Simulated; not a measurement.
## What DFT gives for ZrCl

```xyz
4
Lattice="3.3850 0.0000 0.0000 -1.6925 2.9315 0.0000 -1.6925 0.9772 9.0416" Properties=species:S:1:pos:R:3 pbc="T T T"
Zr   -1.6925    2.9315    5.6745
Zr    1.6925    0.9772    3.3671
Cl    0.0000    1.9544    1.5832
Cl    0.0000    1.9544    7.4585
```

Method: r2SCAN, no spin polarisation; PAW, plane waves to 500 eV, 9×9×9 Γ-centred mesh, fermi-dirac occupations (width 0.0104 eV), atoms fixed.

**Question.** Which atom feels the largest force, and which way?

**Answer.** The largest is on Zr2 (and as large on other atoms): 0.81 eV/Å, components (0.00, 0.00, -0.81). It makes 48° with the line to a nearest neighbour, Cl3 at 2.65 Å.

**Question.** What do density and ELF say about some of the short contacts?

**Answer.** Zr–Cl at 2.65 Å: least valence density 0.31 e/Å³ and ELF 0.15 there. Zr–Zr at 3.02 Å: least valence density 0.20 e/Å³ and ELF 0.17 there. Both are smooth PAW fields, read partly inside the augmentation spheres.

**Question.** Is there a gap?

**Answer.** It is a metal on this mesh, though the bands barely overlap, with about 0.9 states/eV a cell as the mean within 0.25 eV of the Fermi level, mostly Zr d (94 %).

**Question.** Which element gives electrons and which takes them?

**Answer.** Bader charges in e: Zr +0.71, Cl -0.71. In the mean Zr gives up most and Cl takes most.

**Question.** Is the cell too large or too small?

**Answer.** The pressure is 2.7 GPa (compression positive), so with the atoms held at these fractions the cell would first expand; the forces are large, so a full relaxation may end otherwise. The principal stresses 1.9, 3.1, 3.1 GPa differ, so its shape would change too.

Origin: a known structure type with other elements, at an estimated volume, so it need not be a known compound.

Cost: the run behind this (4 atoms in its input) took 54 s of wall time on one thread (processor not recorded). The program was a development build.
